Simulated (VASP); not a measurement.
**MgS (zincblende): one LDA single-point calculation in two programs**

```cif
data_structure
_symmetry_space_group_name_H-M 'P 1'
_symmetry_Int_Tables_number 1
_cell_length_a 4.0035
_cell_length_b 4.0035
_cell_length_c 4.0035
_cell_angle_alpha 60.000
_cell_angle_beta 60.000
_cell_angle_gamma 60.000
_cell_volume 45.37
loop_
_atom_site_label
_atom_site_type_symbol
_atom_site_fract_x
_atom_site_fract_y
_atom_site_fract_z
_atom_site_occupancy
Mg1 Mg 0.00000 0.00000 0.00000 1
S1 S 0.25000 0.25000 0.25000 1
```

Each program uses its own PAW datasets. VASP's cell holds 8 valence electrons and the unnamed code's 16. LDA means the Perdew–Zunger form with relativistic exchange in VASP and the Perdew–Wang form in the unnamed code. The unnamed code's stress includes a Pulay correction; VASP's doesn't.

Cutoffs: 520 eV in VASP, 420 eV in the unnamed code. k meshes: 8×8×8 and 8×8×8.

```csv
,VASP,unnamed code
gap between bands v and c,3.20 eV,3.18 eV
least direct gap,3.20 eV,3.18 eV
pressure,-2.4 GPa,-2.1 GPa
```

Band v is the last that the valence electrons fill when counted band by band, and c is the next. Levels in eV from the top of v, the unnamed code:

```
point    v−1      v     c   c+1
    Γ   0.00   0.00  3.18  7.74
    X  -1.05  -1.05  3.66  5.42
    W  -1.88  -1.36  5.34  7.72
    K  -1.93  -0.83  4.62  6.77
    L  -0.33  -0.33  4.86  7.44
```

VASP:

```csv
point,v−1,v,c,c+1
Γ,0.00,0.00,3.20,7.77
X,-1.06,-1.06,3.66,5.43
W,-1.89,-1.37,5.35,7.74
K,-1.93,-0.83,4.62,6.79
L,-0.33,-0.33,4.87,7.46
```

Time and hardware: the LDA single point behind this (2 atoms in its input) took 7 s (wall time) on one MPI rank of Intel Xeon 6975P-C. Launch command: `mpirun -np 1 vasp_std`. The host was shared with other jobs.
